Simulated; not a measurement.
# Calculated with an electronic-structure code: CuF$_{2}$, single run

Run with:

```bash
dft run input.yaml --threads 1 --pin off --max-ram 2560MiB --backend cpu --events-out ev --progress --plain --runs-dir out
```

input.yaml:

```yaml
crystal:
  lattice:
    - [4.82270219, 0.0, 0.0]
    - [0.0, 4.82270219, 0.0]
    - [0.0, 0.0, 3.17021137]
  atoms:
    - { symbol: Cu, position: [0.0, 0.0, 0.0], spin: 0.8 }
    - { symbol: Cu, position: [0.5, 0.5, 0.5], spin: 0.8 }
    - { symbol: F, position: [0.304, 0.304, 0.0] }
    - { symbol: F, position: [0.696, 0.696, 0.0] }
    - { symbol: F, position: [0.804, 0.196, 0.5] }
    - { symbol: F, position: [0.196, 0.804, 0.5] }
kpoints:
  mp_grid: { grid: [4, 4, 6], shift: [0, 0, 0] }
magnetization:
  spin_polarized: true
scf:
  occupations: { method: fermi_dirac }
  max_iter: 50
hamiltonian:
  pseudopotentials: { kind: paw }
  xc: r2scan
basis:
  ecutwfc: 500
  ecutrho_ratio: 1
output:
  forces: true
  stress: true
  eigenvalues: true
```

Origin of the cell: a known structure type with other elements, at an estimated volume, so it need not be a known compound.

The smearing width isn't typed, so it takes its default of 0.1 eV.

Output (shortened):

```
Warning: basis.ecutrho_ratio = 1 (ecutrho = 500 eV) is below the records' recommended 2000 eV
settings of this run that can trade accuracy for cost: basis.ecutrho_ratio < 4. Do not mix this run's numbers with those of runs without the same settings; the input reference describes each key
Pseudopotentials: kind: paw
Pseudopotential: Cu, paw, valence charge 19, recommended cutoff 500 eV (meta_gga), Cu.paw
Pseudopotential: F, paw, valence charge 7, recommended cutoff 500 eV (meta_gga), F.paw
Functional definition: r2SCAN
  exchange = r2scan_x(k0 = k0, k1 = k1, a1 = a1)
  correlation = r2scan_c
Crystal: 6 atoms, lattice volume = 73.734 Å³
Basis set: ecut = 500 eV, 1899 PW (Γ), exchange–correlation on 120×120×72 points (64 copies of the dense FFT grid, shifted against one another)
Bands: 41, of which v1, the nominal top of the filled ones, is band 33 counted from 1 (32 counted from 0)
[… 11 lines left out …]
Initial density: superposition of atomic densities (chi_scale 0.1, normalization cell, long waves kept (reshape's long-wave potential 0.02 eV rms))
Starting moments: Σ|m| = 1.6 μB on 2 of 6 sites
Functional: x = r2scan, c = r2scan; τ floored in thin density (d = 2e-4 eV/Å³)
SCF iter   1: F=—  HF=-16510.477604 eV  Δρ=1.95e-1  dr2=4.21e1  dr2_τ=1.34e-1  dr2_m=2.46e0  M=0.494 μB ∫|m|=0.536 μB  defer=7
SCF iter   2: F=—  HF=-16502.045803 eV  Δρ=4.23e-2  dr2=2.13e0  dr2_τ=9.81e-2  dr2_m=1.66e-1  M=1.293 μB ∫|m|=1.462 μB  defer=112  κ⁻¹=1.0e0(r=1)
SCF iter   3: F=—  HF=-16501.949249 eV  Δρ=2.12e-2  dr2=3.00e-1  dr2_τ=4.60e-3  dr2_m=1.43e-1  M=1.686 μB ∫|m|=1.933 μB  defer=112  κ⁻¹=9.8e-3(r=2)
SCF iter   4: F=—  HF=-16502.319322 eV  Δρ=1.99e-2  dr2=7.35e-2  dr2_τ=5.13e-4  dr2_m=1.13e-1  M=1.967 μB ∫|m|=2.299 μB  defer=112  κ⁻¹=2.3e-3(r=3)
[… 10 lines left out …]
SCF iter  15: F=—  HF=-16503.127939 eV  Δρ=2.22e-5  dr2=3.20e-7  dr2_τ=4.35e-9  dr2_m=3.98e-8  M=2.000 μB ∫|m|=2.396 μB  defer=112  κ⁻¹=1.5e-5(r=8)
SCF iter  16: F=—  HF=-16503.127940 eV  Δρ=1.57e-5  dr2=1.50e-7  dr2_τ=2.24e-9  dr2_m=2.79e-8  M=2.000 μB ∫|m|=2.396 μB  κ⁻¹=2.9e-5(r=8)
SCF iter  17: F=—  HF=-16503.127940 eV  Δρ=1.23e-5  dr2=6.88e-8  dr2_τ=1.06e-9  dr2_m=3.30e-8  M=2.000 μB ∫|m|=2.396 μB  κ⁻¹=3.1e-5(r=8)
SCF iter  18: F=-16503.127940 eV  HF=-16503.127940 eV  Δρ=6.42e-6  dr2=6.16e-8  dr2_τ=8.20e-10  dr2_m=2.05e-9  M=2.000 μB ∫|m|=2.396 μB
SCF 1 converged in 18 iterations: F = -16503.127940 eV  dr2 = 6.16e-8
this state was not tested for a lower state beside it, because the mixer in use, unlike msr1, does not test its closes by its own steps (another_mixer; see scf.mixing.algorithm and scf.lower_state_search)
SCF converged after 18 iterations
Magnetization: 2.0000 μB (34.0000 up, 32.0000 down)
Absolute magnetization: 2.3906 μB (∫|ρ↑−ρ↓|, with the PAW one-centre terms)
Spin contamination: 0.0032 ħ² per cell (⟨S²⟩ above its minimum at these occupations)
Per-site moments (μB) at R_I (Å): [(0.781558, 0.855269), (0.781558, 0.855269), (0.120872, 0.855269), (0.120872, 0.855269), (0.120872, 0.855269), (0.120872, 0.855269)]
[… 26 lines left out …]
  atom   3  F      0.191570     0.191570     0.000000
  atom   4  F     -0.191570    -0.191570    -0.000000
  atom   5  F      0.191570    -0.191570     0.000000
  atom   6  F     -0.191570     0.191570    -0.000000
  max |Σ_I F_I| component: 2.78e-17 eV/Å
--- Stress (GPa, compression-positive) ---
        8.429816       0.000000      -0.000000
        0.000000       8.429816       0.000000
       -0.000000       0.000000       5.746945
  P = ⅓ Tr σ = 7.5355 GPa (75.355 kbar)
settings of this run that can trade accuracy for cost: basis.ecutrho_ratio < 4. Do not mix this run's numbers with those of runs without the same settings; the input reference describes each key
```

**Question.** What is wrong with this input?

**Answer.** It holds a density cutoff below four times the waves': `basis.ecutrho_ratio` typed as 1. The calculation finished and met its thresholds. Its numbers aren't properties of the system.

It ran for 47 s on 1 thread of Arm Neoverse V2, on a shared host, peak memory 0.46 GiB, from the program's own first density.
